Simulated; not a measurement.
## InGa3N4: a bulk modulus from differences

It was reached by relaxing an invented guess, and it needn't be the stable form of this composition.

Method: DFT PBE, scalar-relativistic, plane waves, PAW. Plane waves to 420 eV, an 8×8×4 mesh through Γ for the 8-atom cell and 0.02 eV Gaussian smearing; no spin polarisation.

```yaml
crystal:
  lattice:
    - [3.29411, 0.00000, 0.00000]
    - [0.00000, 3.29411, 0.00000]
    - [0.00000, 0.00000, 9.39751]
  atoms:
    - { symbol: In, position: [0.00000, 0.00000, 0.00000] }
    - { symbol: Ga, position: [0.50000, 0.50000, 0.26405] }
    - { symbol: Ga, position: [0.00000, 0.00000, 0.50000] }
    - { symbol: Ga, position: [0.50000, 0.50000, 0.73594] }
    - { symbol: N, position: [0.50000, 0.00000, 0.14743] }
    - { symbol: N, position: [0.00000, 0.50000, 0.38215] }
    - { symbol: N, position: [0.50000, 0.00000, 0.61785] }
    - { symbol: N, position: [0.00000, 0.50000, 0.85257] }
```

The cell was set to several volumes, with shape and atoms relaxed at each where symmetry leaves them free. Pressure is positive in compression, and energies count from the lowest row.

```
row  V (Å³/atom)  P (GPa)  ΔE (meV/atom)  gap on mesh (eV)
  1       11.217    26.70          113.6              1.33
  2       11.599        ?              ?                 ?
  3       11.982    11.17           25.2              1.03
  4       12.364     5.14            6.0              0.88
  5       12.747     0.01            0.0              0.74
  6       13.129    -4.33            5.3              0.59
  7       13.512    -8.00           20.1              0.45
  8       14.021   -12.03           52.2              0.26
```

Problem. Find B = −V·ΔP/ΔV from rows 4 and 6 and from rows 1 and 3, and from the two its slope B′ and its value B0 at zero pressure.

Solution. Rows 4 and 6 give −(12.364 + 13.129)/2 × (-4.33 − (5.14))/(13.129 − 12.364) = 157.8 GPa at a mean pressure of 0.40 GPa. Rows 1 and 3 give −(11.217 + 11.982)/2 × (11.17 − (26.70))/(11.982 − 11.217) = 235.5 GPa at a mean pressure of 18.93 GPa. So B′ = (235.5 − 157.8)/(18.93 − (0.40)) = 4.19 and B0 = 157.8 − 4.19 × (0.40) = 156.1 GPa. A third-order Birch–Murnaghan fit to all the energies gives B0 = 156.6 GPa and B′ = 4.5.

Problem. Estimate the pressure and energy of row 2.

Solution. From row 5, V0 = 12.747 × (1 + (0.01)/156.1) = 12.748 Å³/atom. Murnaghan's form P = (B0/B′)·[(V0/V)^B′ − 1] gives (156.1/4.19) × [(12.748/11.599)^4.19 − 1] = 18.09 GPa; the computed pressure is 18.30 GPa, so the estimate is off by -0.21 GPa. The work of compression from row 3, with the mean of the two pressures, gives ΔE = 25.2 + (18.09 + 11.17)/2 × (11.982 − 11.599)/160.2 × 1000 = 60.2 meV/atom (1 eV/Å³ = 160.2 GPa); the computed value is 60.2 meV/atom.

Problem. Fit the gap against pressure through the other rows and estimate it at the computed pressure of row 2.

Solution. Over the 7 rows the mean pressure is 2.6657 GPa and the mean gap is 0.754 eV. The sums of products of deviations are S_xx = 1042 and S_xy = 28.19, so the slope is 28.19/1042 = 0.02705 (r = 0.98, rms misfit 0.06 eV). At 18.30 GPa the line gives 0.754 + (0.02705) × (18.30 − 2.6657) = 1.18 eV. The computed value is 1.18 eV, so the line is off by 0.00 eV, less than the largest miss among the fitted rows (0.10 eV).

Kohn–Sham gaps at this level usually fall short of measured ones. All volumes keep the k mesh of the relaxed cell. A later test with randomly moved atoms came back to the same energy, though modes that don't fit the test's cell weren't probed.

Compression stiffens the lattice and widens the gap in every computed row. The stiffness fits a tetrahedral, zinc-blende-like network of polar covalent bonds, in which shorter bonds meet steeply rising repulsion. The gap probably opens because the conduction-band edge, antibonding between cation s and nitrogen s states as is usual in these nitrides, rises faster than the mainly nitrogen 2p valence edge.

The gap is nearly linear in volume but not in pressure: its gain per GPa shrinks steadily on compression, since a stiffer crystal gives up less volume. The straight line's exact hit at row 2 is therefore largely luck, as that row lies near a crossing of line and curve, and extrapolation to higher pressure would overestimate the gap. Likewise, the difference-based B′ of 4.19 averages over a wide pressure range, which probably explains why it falls below the fitted 4.5. The data describe compression of this one framework and don't show whether a denser, rocksalt-like arrangement would take over under pressure.

Wall-clock times with 8 atoms in the input, where recorded: PBE cell relaxation, 6 s; PBE fixed-volume relaxation (7 runs), 8.4 to 11 s each. They ran on 4 threads of Intel Xeon 6975P-C (Granite Rapids). Launch command: `dft run input.yaml --threads 4 --pin off --max-ram 8192MiB --backend cpu --events-out ev --progress --plain --runs-dir out`. The times give a sense of scale, and aren't a controlled comparison. The hosts were shared, and the program was a development build.
